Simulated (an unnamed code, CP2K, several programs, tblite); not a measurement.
Energy against volume for an ordered 4-atom cell of Hg2SO on the zincblende lattice (R3m), at fixed shape and fractional coordinates, computed by several methods (PBE and r2SCAN, where shown, with plane waves in the unnamed code); the cell shown is that of r2SCAN. With free coordinates or axes held, a curve is too stiff, and on another method's shape its minimum isn't the method's own volume. Space group R3m (No. 160), trigonal; conventional cell a = 3.907 Å, c = 19.586 Å, 21.58 Å³ an atom. O has 4 Hg at 2.21–2.35 Å; S has 4 Hg at 2.52–2.53 Å; Hg has 3 O at 2.35 Å and 1 S at 2.52 Å; Hg has 1 O at 2.21 Å and 3 S at 2.53 Å. The cell comes from a prototype generator: it can be a known phase or a hypothetical one. Spin polarisation is off. Energies count from each curve's lowest point; fits are third-order Birch-Murnaghan.

```
O S Hg
1.0
     1.95363    1.12793    6.52870
    -1.95363    1.12793    6.52870
     0.00000   -2.25586    6.52870
O S Hg
1 1 2
Direct
  0.00002 0.00002 0.00002
  0.50439 0.50439 0.50439
  0.63284 0.63284 0.63284
  0.11275 0.11275 0.11275
```

Task: PBE/DZVP (CP2K), on the shape of the cell shown, gives
```tsv
V (Å³/atom)	E (meV/atom)
18.990	164.79
20.285	61.40
21.579	11.66
22.874	0.00
24.169	15.67
```
What equilibrium volume and bulk modulus follow?

Result: V₀ = 22.71 Å³ an atom and B₀ = 61 GPa.

light PBE (260 eV and a coarse mesh), on the shape of the cell shown:

| V (Å³/atom) | E (meV/atom) |
| --- | --- |
| 19.853 | 85.08 |
| 20.716 | 33.43 |
| 21.579 | 1.94 |
| 22.443 | 0.00 |
| 23.306 | 2.71 |
| 24.169 | 14.04 |

The points scatter about the fit by more than 0.3 meV an atom, since at so low a cutoff the number of plane waves jumps with the volume, so no fit is quoted.

PBE, on the shape of its own relaxed cell:

| V (Å³/atom) | E (meV/atom) |
| --- | --- |
| 21.122 | 17.78 |
| 21.796 | 4.18 |
| 22.470 | 0.00 |
| 23.144 | 3.67 |
| 23.818 | 13.91 |

V₀ = 22.47 Å³ an atom and B₀ = 62 GPa.

Task: PBE/SZV (CP2K), on the shape of the cell shown, gives
```csv
V (Å³/atom),E (meV/atom)
18.990,230.98
20.285,92.77
21.579,22.11
22.874,0.00
24.169,12.94
```
What equilibrium volume and bulk modulus follow?

Result: V₀ = 22.98 Å³ an atom and B₀ = 74 GPa.

GFN1-xTB (tblite), on the shape of the cell shown, as a cluster of 108 atoms at the zone centre:
```tsv
V (Å³/atom)	E (meV/atom)
18.990	0.51
20.285	0.00
21.579	23.04
22.874	63.55
24.169	117.30
```
V₀ = 19.65 Å³ an atom and B₀ = 51 GPa.

Wall-clock times, where recorded: PBE single point in the unnamed code (11 runs, 4 atoms), 1.7 to 6.8 s each on 2 threads. They ran on Arm Neoverse N1. The hosts were shared, so the times are rough. The unnamed code was a development build.
